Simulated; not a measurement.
The calculation used DFT PBE, scalar-relativistic, plane waves, PAW. All cells share a 420 eV cutoff and Γ-centred k meshes spaced about 0.3 Å⁻¹ or finer (0.25 for metals, 2π included). No spin polarisation.

Relaxed structures of RbPd4N3, with energies over the first row. Coordination counts N atoms around Pd and Rb (those within 1.25 times the shortest such distance or 1.15 times the sum of covalent radii; a plus sign parts nearer from farther groups; the shortest distance is added where it is long for a bond; a slash parts the counts of unlike sites).

```tsv
#	form	sites	V (Å³/atom)	coordination	ΔE (meV/atom)
1	Amm2	Rb 2b; Pd 8f; N 4c, 2a	18.4	Rb 2+4, Pd 2	0
2	P4mm	Rb 1b; Pd 4d; N 1a, 2c	23.4	Rb 4+8 from 3.7 Å, Pd 3	8
3	Cmmm	Rb 2d; Pd 8n; N 4j, 2b	21.5	Rb 6, Pd 1	15
4	Immm	Rb 2b; Pd 8m; N 4i, 2c	19.4	Rb 6, Pd 1	31
5	P-4m2	Rb 1d; Pd 2g, 2g; N 2f, 1a	18.2	Rb 8+2 from 4.2 Å, Pd 2/2+2	97
```

A further structure, relaxed alike:

```yaml
crystal:
  lattice:
    - [2.70549, -3.01924, 0.00000]
    - [2.70549, 3.01924, 0.00000]
    - [0.00000, 0.00000, 9.14072]
  atoms:
    - { symbol: Rb, position: [0.00000, 0.00000, 0.00000] }
    - { symbol: Pd, position: [0.00000, 0.50000, 0.64237] }
    - { symbol: Pd, position: [0.50000, 0.00000, 0.35763] }
    - { symbol: Pd, position: [0.00000, 0.50000, 0.35763] }
    - { symbol: Pd, position: [0.50000, 0.00000, 0.64237] }
    - { symbol: N, position: [0.59220, 0.40780, 0.00000] }
    - { symbol: N, position: [0.40780, 0.59220, 0.00000] }
    - { symbol: N, position: [0.00000, 0.00000, 0.50000] }
```

Problem. Where does it fall in the ranking, and at what energy?

Solution. It is the highest, 113 meV/atom above row 1, with space group Cmmm (No. 65) and 18.7 Å³/atom. Counting N atoms around Pd and Rb, this cell and row 1 both have Rb 2+4, Pd 2. This cell holds N–N pairs as short as in free N₂ molecules (shortest 1.11 Å); in row 1 the shortest N–N distance is 3.79 Å. Rb has 2 N at 2.46 Å, 4 N at 2.76 Å, 2 N at 3.58 Å and 8 Pd at 3.85 Å; Pd is surrounded by 2 N at 2.41 Å, 3 Pd at 2.60–2.71 Å, 2 Pd at 3.02 Å, 2 N at 3.66 Å, 2 Pd at 3.75 Å and 2 Rb at 3.85 Å; N on a site of symmetry m2m is surrounded by 1 N at 1.11 Å, 1 Rb at 2.46 Å and 2 Rb at 2.76 Å; around N on a site of symmetry mmm lie 8 Pd at 2.41 Å.

Even the lowest cell shown lies +0.63 eV/atom against the elements' standard structures at this level. For metals, differences of a few meV/atom aren't resolved. Trial moments fell under 0.15 μB along the way in Amm2, P4mm, Cmmm, Immm and P-4m2; another start might hold them. Row 1 has imaginary phonons (to 107i cm⁻¹), so it is a saddle point at this level. A kick in its own cell came back all the same. Other cells relaxed within their symmetry can be saddle points. Some structure types and database cells were kept out of the candidates from the start, so a known form may be missing.

Wall times, where recorded: PBE single point (12 runs, 8 atoms), 17 to 50 s each on one thread; PBE cell relaxation (6 runs, 8 atoms), 78 s to 7 min each on one thread; PBE phonon run, 15 min on 3 threads. They ran on Intel Xeon 6975P-C (Granite Rapids). Launch command of the longest: `dft run input.yaml --threads 3 --pin off --max-ram 7680MiB --backend cpu --events-out ev --progress --plain --runs-dir out`. Each time covers all that its run computed. The hosts were shared, and the program was a development build.
